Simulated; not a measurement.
Free-standing sheet of InAsCl2 (a trial structure of the chair type), cell area 17.122 Å²:

```
CELL_PARAMETERS angstrom
4.44642 0.00000 0.00000
-2.22321 3.85071 0.00000
0.00000 0.00000 34.84000
ATOMIC_POSITIONS crystal
In 0.33333 0.66667 0.47098
As 0.66667 0.33333 0.44870
Cl 0.33333 0.66667 0.53824
Cl 0.66667 0.33333 0.38565
```

All numbers below come from DFT PBE+D3(BJ), scalar-relativistic, plane waves, PAW. Plane waves to 420 eV, a k mesh through Γ of 9×9×1 on the computed 4-atom cell and Gaussian smearing (0.02 eV); no spin polarisation. No periodic images along c.

In an external field along +c, atoms held, its energy changes by 14.274 meV a cell at +0.2 V/Å and by -36.119 meV at −0.2 V/Å.

(1) What dipole and polarisability along c does the sheet have?

(2) What thickness does that polarisability stand for?

(3) Predict the energy change at +0.35 V/Å.

Results:

(1) ΔE = −pF − αF²/2. The odd part gives p = −[ΔE(+F) − ΔE(−F)]/(2F) = -0.1260 e·Å a cell (-0.605 D; the two faces differ). The even part gives α = −[ΔE(+F) + ΔE(−F)]/F² = 0.5461 e·Å²/V.

(2) α/(ε0·A) = 0.5461 × 180.95/17.122 = 5.77 Å. For a slab of thickness t and dielectric constant ε this equals t(1 − 1/ε), so it is the thickness over which the sheet would screen the field wholly.

(3) −p·0.35 − α·0.35²/2 = 10.64 meV; the calculation gives 10.63 meV, so the response is still linear.

Run times: 4 timed runs behind this (PBE+D3(BJ) single point; inputs of 4 atoms) needed 21 s to 1.9 min of wall time each, on one thread (processor not recorded). The program was a development build.
